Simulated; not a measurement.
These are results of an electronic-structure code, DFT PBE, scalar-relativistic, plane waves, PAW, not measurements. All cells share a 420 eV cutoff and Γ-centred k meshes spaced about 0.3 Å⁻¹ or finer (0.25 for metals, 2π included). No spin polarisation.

A search over trial structures of Ti2Te2Mo gave this relaxed cell.

```cif
data_structure
_symmetry_space_group_name_H-M 'I4/mmm'
_symmetry_Int_Tables_number 139
_cell_length_a 3.4608
_cell_length_b 3.4608
_cell_length_c 18.7117
_cell_angle_alpha 90.000
_cell_angle_beta 90.000
_cell_angle_gamma 90.000
_cell_volume 224.12
loop_
_atom_site_label
_atom_site_type_symbol
_atom_site_symmetry_multiplicity
_atom_site_Wyckoff_symbol
_atom_site_fract_x
_atom_site_fract_y
_atom_site_fract_z
_atom_site_occupancy
Ti1 Ti 4 e 0.00000 0.00000 0.42334 1
Te1 Te 4 e 0.50000 0.50000 0.34614 1
Mo1 Mo 2 a 0.00000 0.00000 0.00000 1
```

Question: Is this structure dynamically stable?

Answer: As far as tested, yes. The phonons at Γ show no imaginary mode. (Phonon run: 12×12×12 k mesh, Gaussian smearing of 0.10 eV.) After random moves of the atoms it relaxes back. Other q points weren't tested. The optical modes at Γ run from 32 to 273 cm⁻¹. Around Ti lie 4 Mo at 2.84 Å, 4 Te at 2.84 Å, 1 Ti at 2.87 Å and 4 Ti at 3.46 Å; Te has 4 Ti at 2.84 Å, 1 Mo at 2.88 Å and 4 Te at 3.46 Å; Mo is surrounded by 8 Ti at 2.84 Å, 2 Te at 2.88 Å and 4 Mo at 3.46 Å.

Spin–orbit coupling, which can matter for Te, is left out. Phonons of metals hang on the k mesh and the smearing.

Wall time of the runs, where recorded: PBE cell relaxation (5 atoms), 2 min on one thread; PBE phonon run, 8.1 min on 3 threads. They ran on Intel Xeon 6975P-C (Granite Rapids). Launch command of the longer: `dft run input.yaml --threads 3 --pin off --max-ram 7680MiB --backend cpu --events-out ev --progress --plain --runs-dir out`. Each time covers all that its run computed. The hosts were shared, and the program was a development build.
